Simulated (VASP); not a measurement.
# MgTe (strained rocksalt): one r²SCAN single-point calculation in two programs

```
Mg Te
1.0
     0.00000    3.02004    2.94971
     3.02004    0.00000    2.94971
     3.02004    3.02004    0.00000
Mg Te
1 1
Direct
  0.00000 0.00000 0.00000
  0.50000 0.50000 0.50000
```

The two codes use different PAW datasets and cutoffs. VASP's cell holds 8 valence electrons and the unnamed code's 26. The unnamed code's stress includes a Pulay correction; VASP's doesn't.

Cutoffs: 520 eV in VASP, 500 eV in the unnamed code. k meshes: 8×8×8 and 8×8×8.

```csv
,VASP,unnamed code
gap between bands v and c,0.82 eV,0.86 eV
least direct gap,2.65 eV,2.69 eV
pressure,-1.1 GPa,-1.0 GPa
```

Band v is the last that the valence electrons fill when counted band by band, and c is the next. Levels in eV from the top of v, the unnamed code:

```json
{"point": "Γ", "v−1": "0.00", "v": "0.00", "c": "2.88", "c+1": "6.44"}
{"point": "X", "v−1": "-1.92", "v": "-1.70", "c": "0.98", "c+1": "3.62"}
{"point": "K", "v−1": "-3.31", "v": "-1.54", "c": "2.10", "c+1": "5.61"}
{"point": "L", "v−1": "-0.60", "v": "-0.53", "c": "3.74", "c+1": "4.81"}
{"point": "W", "v−1": "-3.24", "v": "-2.61", "c": "3.56", "c+1": "5.77"}
```

VASP:

```json
{"point": "Γ", "v−1": "0.00", "v": "0.00", "c": "2.85", "c+1": "6.42"}
{"point": "X", "v−1": "-1.93", "v": "-1.71", "c": "0.95", "c+1": "3.62"}
{"point": "K", "v−1": "-3.32", "v": "-1.55", "c": "2.07", "c+1": "5.60"}
{"point": "L", "v−1": "-0.60", "v": "-0.53", "c": "3.73", "c+1": "4.78"}
{"point": "W", "v−1": "-3.25", "v": "-2.62", "c": "3.53", "c+1": "5.73"}
```

Run time: the r2SCAN single point behind this (2 atoms in its input) took 67 s of wall time on one MPI rank of Intel Xeon Platinum 8488C. Launch command: `mpirun -np 1 vasp_std`. The host was shared with other jobs.
